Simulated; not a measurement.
# What a trial cell of CaGeBr relaxes into

Computed with an electronic-structure code, DFT PBE, scalar-relativistic, plane waves, PAW. Cutoff 420 eV, Γ-centred k mesh, Gaussian smearing, no spin polarisation in the final step.

The start puts CaGeBr on the sites of a reported KLiTe cell (P4/nmm, No. 129), with Ca in place of K, Ge in place of Li, Br in place of Te, at a guessed volume.

```
CELL_PARAMETERS angstrom
4.61617 0.00000 0.00000
0.00000 4.61617 0.00000
0.00000 0.00000 7.36164
ATOMIC_POSITIONS crystal
Ca 0.50000 0.00000 0.67000
Ca 0.00000 0.50000 0.33000
Ge 0.00000 0.00000 0.00000
Ge 0.50000 0.50000 0.00000
Br 0.50000 0.00000 0.20560
Br 0.00000 0.50000 0.79440
```

Cell and atoms relax at zero pressure; the relaxation can't lower the symmetry of the start. After a coarse first stage the cell is made exact in the group found at 0.06 Å.

Energies over the elements count from the elements' standard structures at the same level, with no empirical corrections.

Problem. Describe the relaxed structure.

Solution. It keeps P4/nmm (No. 129), but not the shape of the type it started on. Conventional cell: a = 3.846 Å, c = 11.233 Å. Around Ca lie 4 Br at 3.03 Å, 4 Ge at 3.15 Å and 4 Ca at 3.85 Å; Ge is coordinated by 4 Ge at 2.72 Å and 4 Ca at 3.15 Å; Br has 4 Ca at 3.03 Å.

Space group P4/nmm:1 (No. 129). a = 3.846 Å, b = 3.846 Å, c = 11.233 Å, α = 90.00°, β = 90.00°, γ = 90.00°
| atom | site | symmetry | x | y | z |
| --- | --- | --- | --- | --- | --- |
| Ca | 2c | 4mm | 0.5000 | 0.0000 | 0.7779 |
| Ge | 2a | -4m2 | 0.0000 | 0.0000 | 0.0000 |
| Br | 2c | 4mm | 0.5000 | 0.0000 | 0.3403 |

Problem. What are its volume, energy, density and gap?

Solution. The volume per atom is 27.7 Å³. The density is 3.8 g/cm³. The energy over the elements is -1.16 eV/atom. The gap on the 10×10×4 mesh is 0 eV (a metal).

The final run used a 10×10×4 mesh on its 6-atom cell and 0.10 eV smearing. For metals, differences of a few meV/atom aren't resolved. No dispersion correction is applied, so the spacing between layers, chains or molecules is poorly fixed, and with it the volume and density. Symmetry constrained the relaxation, so the result can be a saddle point. The steps took roughly 6 core-minutes in all.